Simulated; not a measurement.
Method: DFT PBE, scalar-relativistic, plane waves, PAW. Settings: cutoff 420 eV, Γ-centred meshes spaced at most about 0.3 Å⁻¹, and about 0.25 Å⁻¹ or finer for metals (2π included), Gaussian smearing. No spin polarisation.

Temperature and zero-point effects are left out.

Question: Which of these relaxed structures of AlGa3N2 is the lowest in energy?
A.

```
Al Ga N
1.0
     3.17313    0.00000    0.00000
    -1.58657    2.74801    0.00000
     0.00000    0.00000    9.46802
Al Ga N
1 3 2
Direct
  0.00000 0.00000 0.00000
  0.66667 0.33333 0.70678
  0.33333 0.66667 0.29322
  0.00000 0.00000 0.50000
  0.66667 0.33333 0.89728
  0.33333 0.66667 0.10272
```

B.

```
Al Ga N
1.0
     3.22036    0.00000    0.00000
    -1.61018    2.78892    0.00000
     0.00000    0.00000    9.35713
Al Ga N
1 3 2
Direct
  0.33333 0.66667 0.25470
  0.00000 0.00000 0.97737
  0.66667 0.33333 0.52657
  0.00000 0.00000 0.71020
  0.33333 0.66667 0.05237
  0.66667 0.33333 0.31579
```

C.

```
Al Ga N
1.0
     2.89880    0.00000    0.00000
     0.00000    2.89880    0.00000
     0.00000    0.00000   10.09281
Al Ga N
1 3 2
Direct
  0.50000 0.50000 0.50000
  0.00000 0.00000 0.00000
  0.00000 0.00000 0.74634
  0.00000 0.00000 0.25366
  0.50000 0.50000 0.68670
  0.50000 0.50000 0.31330
```

D.

```
Al Ga N
1.0
     4.81641    0.00000    0.00000
     0.00000    3.21447    0.00000
    -0.01422    0.00000    5.83856
Al Ga N
1 3 2
Direct
  0.25104 0.50000 0.26193
  0.91826 0.00000 0.93024
  0.40968 0.50000 0.68677
  0.75385 0.00000 0.35846
  0.14839 0.50000 0.94412
  0.64378 0.00000 0.69348
```

Answer: B. The next of these, A, lies 0.34 eV/atom higher. Forms: B P3m1; A P-3m1; D Pm; C P4/mmm. Counting N atoms around Al and Ga (those within 1.25 times the shortest such distance or 1.15 times the sum of covalent radii; a plus sign parts nearer from farther groups; the shortest distance is added where it is long for a bond; a slash parts the counts of unlike sites): B has Al 4, Ga 1/3/3+3 from 3.7 Å; A has Al 6, Ga 1/6 from 4.2 Å; D has Al 1, Ga 1/3; C has Al 2, Ga 4/8 from 3.8 Å. All come from invented guesses.

Cells relaxed within their symmetry can be saddle points. Some structure types and database cells were kept out of the candidates from the start, so a known form may be missing.
